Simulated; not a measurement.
A set of 12 reactions (substitution), with CCSD(T)/CBS values in kJ/mol:

| reaction | ΔE |
| --- | --- |
| `CO[SiH](F)[SiH3]` + `[OH][Al]([F])[F]` → `C[O][Al]([F])[F]` + `O[SiH](F)[SiH3]` | 8.2 |
| `C[O][Al]([OH])[F]` + `CC(N)S` → `CSC(C)N` + `[OH][Al]([OH])[F]` | -70.3 |
| `[CH3][Cd][O]C(C)(C)C` + `[SiH3]N[SiH3]` → `CC(C)(C)N([SiH3])[SiH3]` + `[CH3][Cd][OH]` | 6.7 |
| `[CH3][Al]1[CH2]O[SiH2]1` + `C[S][Ge][OH]` → `C[O][Ge][S]C` + `[CH2]1O[SiH2][AlH]1` | 106.2 |
| `O=C(S)BF` + `O=C[SeH]` → `O=C[Se]C(=O)S` + `BF` | 20.6 |
| `[CH3][GeH]1[CH2][O][AlH]1` + `CC(=N)O` → `C/N=C(\C)O` + `[CH2]1[O][AlH][GeH2]1` | 60.8 |
| `CO[SiH]1C=N1` + `COB(O)Br` → `COB(Br)OC` + `O[SiH]1C=N1` | -10.3 |
| `B[SiH2]C[SiH3]` + H–F → `B[SiH2]CF` + SiH₄ | 122.0 |
| `F[CH2][GeH2][GeH3]` + `OB(O)[SiH3]` → `OB([SiH3])OCF` + `[GeH3][GeH3]` | 18.5 |
| `CCCC(O)CCC` + H₂S → `CCCS` + `CCCCO` | 22.1 |
| `N#[C][GaH][Cl]` + `[SH][GeH3]` → `N#C[S][GeH3]` + `[Cl][GaH2]` | 74.2 |
| `C[CH](C)[Ge][F]` + `OC[SeH]` → `C[Se]CO` + `C[CH2][Ge][F]` | -8.0 |

Program: an electronic-structure code. Geometries: PBE0-D4/def2-TZVP. ΔE: electronic, gas phase. CCSD(T)/CBS adds triple-zeta CCSD(T) − MP2 to the extrapolated MP2 energy (def2 sets, frozen cores). This one scheme is used for every species. DFT in def2-TZVPP. B3LYP here is the variant with VWN-RPA as its local correlation; programs differ in this. def2 core potentials past Kr. For Br, Cd, Ga, Ge, Se outer-core shells are correlated without core-valence functions, which leaves a few kJ/mol of doubt a bond. Scalar relativity is left out up to krypton. One conformer a species, not always the lowest.

Task: Give the mean, mean absolute and largest difference (level minus CCSD(T)/CBS, kJ/mol) for: r2SCAN-D4, PBE0-D4, B3LYP-D4, ωB97X-V, ωB97M-V, B2PLYP, r2SCAN, B3LYP, CCSD/def2-TZVPP, CCSD(T)/def2-TZVPP, SCS-MP2/def2-QZVPP, HF/CBS(def2), MP2/CBS(def2), CCSD/CBS(def2). (An estimate is asked.)

Result: The calculation gave: 
```
             level  mean  mean absolute  largest
         r2SCAN-D4  -2.8            4.7    -15.8
           PBE0-D4  -2.8            3.7    -15.4
          B3LYP-D4  -4.0            6.5    -19.6
           ωB97X-V  -2.7            5.5    -18.7
           ωB97M-V  -1.4            3.1    -12.2
            B2PLYP  -1.9            5.7    -17.3
            r2SCAN  -2.7            5.4    -15.5
             B3LYP  -2.7           10.1    -30.2
   CCSD/def2-TZVPP   1.1            4.0     -8.2
CCSD(T)/def2-TZVPP   0.2            2.5     -5.5
SCS-MP2/def2-QZVPP  -1.0            1.6     -4.8
      HF/CBS(def2)   0.2           14.4     33.9
     MP2/CBS(def2)  -0.3            5.4     14.2
    CCSD/CBS(def2)   0.9            1.7      5.5
```

The largest T1 diagnostic in the set is 0.017, for `O=C(S)BF` (customary mark 0.02).

CCSD(T)/CBS is a level of theory with its own doubt, and the functionals carry their triple-zeta basis error, so these figures describe this set and don't rank the functionals.

Wall-clock times of runs on species here (2 to 24 atoms): PBE0-D4/def2-TZVPP single point (48 runs), 0.15 to 10 s each on 2 to 4 threads, plus one NVIDIA H100 GPU for 4 of the runs; wB97X-V/def2-TZVPP single point (48 runs), 0.4 to 14 s each on 2 to 4 threads, plus one NVIDIA H100 GPU for 4 of the runs; MP2/def2-QZVPP single point (38 runs), 4.5 to 46 s each on 2 to 4 threads, plus one NVIDIA H100 GPU for 5 of the runs; PBE0-D4/def2-TZVP vibrational analysis (35 runs), 1.2 s to 5 min each on 2 to 4 threads, plus one NVIDIA H100 GPU for one of the runs. They ran on various AMD EPYC, Arm Neoverse and Intel Xeon processors (where recorded). Some hosts and some GPUs were shared with other jobs. The program was a development build.
